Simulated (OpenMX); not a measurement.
Runs of OpenMX 3.8.5 on TePt. The structure is tetragonal, space group I-4m2 (No. 119). Conventional cell: a = 3.901 Å, b = 3.901 Å, c = 5.746 Å, α = 90.00°, β = 90.00°, γ = 90.00°. Around Te (site symmetry -4m2) lie 4 Pt at 2.42 Å. Around Pt (site symmetry -4m2) lie 4 Te at 2.42 Å. The cell was built by a generator and needn't be a form met in nature.

```csv
cell,pressure (GPa),largest force (eV/Å)
"I-4m2, 21.86 Å³/atom",(b),0.04
"I-4m2, 22.78 Å³/atom",(a),0.03
"I-4m2, 25.65 Å³/atom",10.9,0.03
"I-4m2, 24.67 Å³/atom",16.7,0.03
```

Alike in all rows: task band structure; level PBE; potentials or basis OpenMX 2013 PBE set, Te7.0-s3p2d2f1, Pt7.0-s3p2d2f1, grid cutoff 500 Ry; no spin polarisation; k mesh 7 × 7 × 7; smearing fermi-dirac 0.05 eV.

Question: Fill in the values left out.

Answer: (a) 31.9; (b) 41.9.

Caveats: the basis has few d functions beyond the semicore shells, which can make volumes several per cent too large; the basis of atomic orbitals isn't converged, which shifts pressures, moduli and gaps.

Run times: 4 timed runs behind this (PBE band structure; inputs of 2 atoms) needed 1.8 to 2.2 min of wall time each, on one thread of Arm Neoverse V1. Launch command: `openmx TePt.dat -nt 1 > TePt.std`. The hosts were shared, so the times are rough.
